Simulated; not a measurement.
Input

```yaml
crystal:
  lattice:
    - [4.5439481664, 0.0, 0.0]
    - [-2.2719740832, 3.9351745456, 0.0]
    - [0.0, 0.0, 2.785440226]
  atoms:
    - { symbol: Al, position: [0.0, 0.0, 0.0] }
    - { symbol: Al, position: [0.3333333333, 0.6666666667, 0.5] }
    - { symbol: Al, position: [0.6666666667, 0.3333333333, 0.5] }
hamiltonian:
  xc: rpbe
  pseudopotentials:
    kind: paw
    paw:
      Al: "pseudopotentials/Al.paw"
basis:
  ecutwfc: 420
  fft_grid_basis: typed
kpoints:
  mp_grid: { grid: [8, 8, 11], shift: [0, 0, 0] }
magnetization:
  spin_polarized: false
scf:
  occupations: { method: fermi_dirac, width: 0.1 }
relax:
  max_steps: 60
  f_tol: 0.01
  cell: {}
```

Terminal output

```
Engine: dft, x86_64-unknown-linux-gnu
Pseudopotentials: kind: paw
Pseudopotential: Al, paw, valence charge 3, recommended cutoff 420 eV (normal) 
Functional definition: RPBE
  parameter kappa = 0.804
  parameter beta = 0.06672455060314922
  exchange = rpbe_x(kappa = kappa, mu = beta*pi^2/3)
  correlation = pbe_c(beta = beta)
Crystal: 3 atoms, lattice volume = 49.807 Å³
Basis set: ecut = 420 eV, 963 PW (Γ), exchange–correlation on 64×64×40 points (8 copies of the dense FFT grid, shifted against one another)
Bands: 9, of which v1, the nominal top of the filled ones, is band 5 counted from 1 (4 counted from 0)
Symmetry: 24 space group operations
Space group: P6/mmm (ITA 191), of the structure as read, at distance tolerance 3.7e-5 Å
k-points: 60 of 704
Non-local potential: Al, projectors of the file, l = 0: 2, l = 1: 2, l = 2: 1
PAW form: soft (Blöchl's): semilocal exchange-correlation on the pseudo side does not see the compensation charge
PAW frozen core: Al, regenerated for the run's functional, and the local potential with it (the file was generated under x = pbe(κ = 0.804, μ = 0.2195149727645171), c = pbe(β = 0.06672455060314922))
PAW one-centre angular grid: Al, 110 points (default); XC on 64 Gauss nodes
Initial density: superposition of atomic densities (neutral atoms: chi_scale 0, normalization atom), corrected by the library's trained network
Initial wavefunctions: pseudopotential atomic-orbital guess
Functional: x = rpbe, c = pbe(β = 0.06672455060314922)
SCF iter   1: F=—  HF=-1620.963388 eV  |F-HF|=—  |Δ(HF+E_count)|=         —  Δρ=2.66e-3  dr2=4.06e-3  ethr=1.77e-3  ⟨swp⟩=5.8  Hψ=4281  notcnv=0
SCF iter   2: F=—  HF=-1620.962563 eV  |F-HF|=—  |Δ(HF+E_count)|=   8.25e-4  Δρ=1.67e-3  dr2=1.62e-3  ethr=4.51e-5  ⟨swp⟩=1.0  Hψ=1021  notcnv=0
SCF iter   3: F=—  HF=-1620.962083 eV  |F-HF|=—  |Δ(HF+E_count)|=   4.79e-4  Δρ=8.66e-5  dr2=5.98e-6  ethr=1.80e-5  ⟨swp⟩=2.0  Hψ=782  notcnv=0
SCF iter   4: F=—  HF=-1620.962194 eV  |F-HF|=—  |Δ(HF+E_count)|=   1.11e-4  Δρ=4.68e-5  dr2=3.16e-6  ethr=6.64e-8  ⟨swp⟩=2.0  Hψ=811  notcnv=0
iter 5 did not close the SCF: its close was put off for the readings that it lacked (scf_convergence_deferred on its scf_iter line)
SCF iter   5: F=-1620.962193 eV  HF=-1620.962193 eV  |F-HF|=6.58e-8  |Δ(HF+E_count)|=   1.05e-6  Δρ=8.82e-6  dr2=9.02e-8  ethr=3.51e-8  ⟨swp⟩=2.4  Hψ=788  notcnv=0
SCF iter   6: F=-1620.962193 eV  HF=-1620.962193 eV  |F-HF|=2.81e-9  |Δ(HF+E_count)|=   2.81e-8  Δρ=2.30e-6  dr2=4.71e-9  ethr=1.00e-9  ⟨swp⟩=2.2  Hψ=1836  notcnv=0
SCF 1 converged in 6 iterations: F = -1620.962193 eV  dr2 = 4.71e-9
...
SCF iter   3: F=-1620.995463 eV  HF=-1620.995463 eV  |F-HF|=1.01e-9  |Δ(HF+E_count)|=   5.05e-8  Δρ=1.20e-6  dr2=1.51e-9  ethr=9.45e-11  ⟨swp⟩=3.0  Hψ=1884  notcnv=0
SCF 7 converged in 3 iterations: F = -1620.995463 eV  dr2 = 1.51e-9
relax step   7: F+E_penalty+E_count = -1620.99546331 eV  Δ(F+E_penalty+E_count) = +6.195e-6 eV  max|allowed force component| = 1.850e-17 eV/Å  Δτ_max = 0.0000 Å  P = +0.000 GPa  Ω = 52.586 Å³  energy of the carried Pulay correction = -1.189e-5 eV  (3 SCF iters, dr2 threshold 8.51e-9 eV, accepted)
iter 1 solved again at ethr=8.46e-8 eV; its pass at ethr=3.10e-3 eV (dr2=7.61e-6 eV) is discarded
SCF iter   1: F=—  HF=-1620.995356 eV  |F-HF|=—  |Δ(HF+E_count)|=         —  Δρ=3.22e-6  dr2=7.48e-9  ethr=8.46e-8  ⟨swp⟩=2.7  Hψ=5744  notcnv=0
SCF iter   2: F=—  HF=-1620.995472 eV  |F-HF|=—  |Δ(HF+E_count)|=   1.16e-4  Δρ=1.41e-6  dr2=2.31e-9  ethr=8.31e-11  ⟨swp⟩=2.0  Hψ=867  notcnv=0
SCF iter   3: F=—  HF=-1620.995472 eV  |F-HF|=—  |Δ(HF+E_count)|=  5.50e-10  Δρ=6.47e-7  dr2=2.06e-10  ethr=2.57e-11  ⟨swp⟩=1.6  Hψ=672  notcnv=0
SCF iter   4: F=-1620.995472 eV  HF=-1620.995472 eV  |F-HF|=1.96e-11  |Δ(HF+E_count)|=  5.25e-11  Δρ=2.23e-7  dr2=6.80e-12  ethr=1.00e-12  ⟨swp⟩=3.2  Hψ=2180  notcnv=0
SCF 8 converged in 4 iterations: F = -1620.995472 eV  dr2 = 6.80e-12
relax step   8: F+E_penalty+E_count = -1620.99547200 eV  Δ(F+E_penalty+E_count) = -8.682e-6 eV  max|allowed force component| = 1.850e-17 eV/Å  Δτ_max = 0.0000 Å  P = +0.001 GPa  Ω = 52.586 Å³  stress off target by 7.28e-4 GPa  SCF on the basis re-selected at this cell (its energy is not comparable with the rows above)  (4 SCF iters)
basis re-selected at this cell: Δ(F+E_penalty+E_count) = -8.682e-6 eV, ΔP = +0.000 GPa vs the last step (what re-selecting the basis moved, of the pressure what is left beyond the Pulay correction that the steps carried, after the strain that the cell walked since its last selection, with what the two solves' SCF thresholds leave and, on support functions, any second-order correction that the steps lacked; it is no measure of the basis error at this ecutwfc). This SCF's stress stands 7.28e-4 GPa from its target on what of the cell is left free (relax.cell.stress_tol is 5.00e-2 GPa) and its largest allowed force component is 1.85e-17 eV/Å (relax.f_tol is 1.00e-2 eV/Å): within both
SCF converged after 4 iterations
Free energy (F): -1620.995472 eV
Harris-Foulkes:  -1620.995472 eV  (|F-HF|=1.96e-11)
Internal energy: -1620.945506 eV  (E = F + TS)
E sigma→0 (E₀):  -1620.970489 eV
Entropy (-TS):   -0.049966 eV (-16.655 meV/atom)
Fermi energy:    7.423468 eV
--- Per-component energies (eV) ---
  E_band       = 28.541566
  E_kinetic    = 65.780289
  E_local      = 26.957335  (includes V_loc(G=0)·N_el)
  E_nonlocal   = 30.294742
  E_hartree    = 0.341068
  E_xc         = -118.430620
  E_vxc        = -85.042839  (∫ρ·V_xc dr)
  E_paw        = -1410.085318  (= ΣΔE_a)
  E_vpaw       = -10.130092  (= ΣTr[D̂ρ^β])
  E_aug_tail   = -0.000004  (compensation charges beyond the density's cutoff)
  E_ewald      = -215.751214
  E_core_change = -0.051784  (= ΣΔE_core)
  E_smearing   = -0.049966  (= −TS)
  E_closure    = 0.000000  (closes the sum)
  Σ components = -1620.995472   (vs F -1620.995472, Δ=0.00e0)
--- Forces (eV/Å), atoms counted from 1 ---
  atom   1  Al     0.00000000     0.00000000     0.00000000
  atom   2  Al     0.00000000     0.00000000     0.00000000
  atom   3  Al    -0.00000000    -0.00000000     0.00000000
  max |Σ_I F_I| component: 5.78e-19 eV/Å
--- Stress (GPa, compression-positive) ---
        0.000728       0.000000       0.000000
        0.000000       0.000728       0.000000
        0.000000       0.000000       0.000126
  P = ⅓ Tr σ = 0.0005 GPa (0.005 kbar)
--- Relaxed structure (6 steps of the walk, 6 accepted, 2 SCFs on fresh bases) ---
  F+E_penalty+E_count = -1620.99547200 eV   max|allowed force component| = 1.850e-17 eV/Å   (the final SCF, on the basis selected at the relaxed cell)
  cell:  # Å, volume = 52.5858 Å³
    - [4.611645950247551, 0.0, 0.0]
    - [-2.3058229751237755, 3.993802546174007, 0.0]
    - [0.0, 0.0, 2.855131544745188]
  atoms:
    - { symbol: Al, position: [-1.5717412128831576e-34, 6.593495636499085e-35, 0.0] }
    - { symbol: Al, position: [0.33333333333333326, 0.6666666666666665, 0.49999999999999994] }
    - { symbol: Al, position: [0.6666666666666665, 0.33333333333333326, 0.49999999999999994] }
```

Time and hardware: the RPBE relaxation behind this (3 atoms in its input) took 5.2 s on 2 threads of Intel Xeon Platinum 8375C (Ice Lake). The host was shared, and the program was a development build.
